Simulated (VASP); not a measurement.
Mn: single point with PBE

Mn:

```
Mn
1.0
     1.23828    0.71492    2.02191
    -1.23828    0.71492    2.02191
     0.00000   -1.42985    2.02191
Mn
1
Direct
  0.00000 0.00000 0.00000
```

The cell was built by a generator and needn't be a form met in nature.

```yaml
Program: VASP 6.6.1
Task: single point
Functional: PBE
Potentials_or_basis: VASP PAW PBE potentials, release 64 (Mn_pv)
Cutoff: 520 eV
k_mesh: 9 × 9 × 9
Occupations: gaussian, width 0.1 eV
Spin: collinear spin, typed start
Starting_moments: "[1.17] μB"
```

```json
{"Pressure": "-0.1 GPa", "Band gap on the k mesh": "none (metal or under the smearing width)", "Net moment": "0.00 μB per cell", "Valence electrons inside the program's atomic spheres": "Mn 11.98"}
```

Levels at points of the mesh, in eV from the Fermi level:
Spin up:
| k point | band 3 | band 4 | band 5 | band 6 | band 7 | band 8 | band 9 | band 10 | band 11 | band 12 |
| --- | --- | --- | --- | --- | --- | --- | --- | --- | --- | --- |
| (0.00, 0.00, 0.00) | -47.68 | -8.36 | -1.18 | -1.18 | -1.18 | 0.51 | 0.51 | 21.35 | 27.16 | 27.16 |
Spin down:
```csv
k point,band 4,band 5,band 6,band 7,band 8,band 9,band 10,band 11
"(0.00, 0.00, 0.00)",-8.36,-1.18,-1.18,-1.18,0.51,0.51,21.35,27.16
```

Run time: 20 s on 1 thread of Intel(R) Xeon(R) Platinum 8488C (Sapphire Rapids) (shared host), peak memory 0.13 GiB.
